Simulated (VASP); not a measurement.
PbSe2:

```
Pb Se
1.0
     2.00317    1.15653    5.67098
    -2.00317    1.15653    5.67098
     0.00000   -2.31306    5.67098
Pb Se
1 2
Direct
  0.99872 0.99872 0.99872
  0.43980 0.43980 0.43980
  0.22815 0.22815 0.22815
```

The cell was built by a generator and needn't be a form met in nature.

Base run:

* Program: VASP 6.6.1
* Functional: PBEsol
* Potentials or basis: VASP PAW PBE potentials, release 64 (Pb_d, Se)
* Cutoff: 520 eV
* k mesh: 6 × 6 × 6
* Occupations: fermi-dirac, width 0.02 eV
* Spin: no spin polarisation

Its results: pressure -0.8 GPa; largest force 0.242 eV/Å.

The run is repeated on the same cell with these changes: k mesh from 6 × 6 × 6 to 8 × 8 × 1; further incar settings from ALGO = Fast; EDIFF = 1e-06; NBANDS = 20 to ALGO = Normal; EDIFF = 1e-06; NBANDS = 20; ISYM = 0. What comes out?

Pressure -1.8 GPa; largest force 0.927 eV/Å.

Caveats: some runs use coarse meshes; the PAW data sets were made with another functional, which shifts forces and pressure a little.

Not every run made on this cell is shown here.

Of two timed runs behind this (PBEsol single point; inputs of 3 atoms), the shorter needed 48 s of wall time and the longer 59 s, on one MPI rank of Intel Xeon 6975P-C (Granite Rapids). Launch command: `mpirun -np 1 vasp_std > vasp.out`. The hosts were shared, so the times are rough.
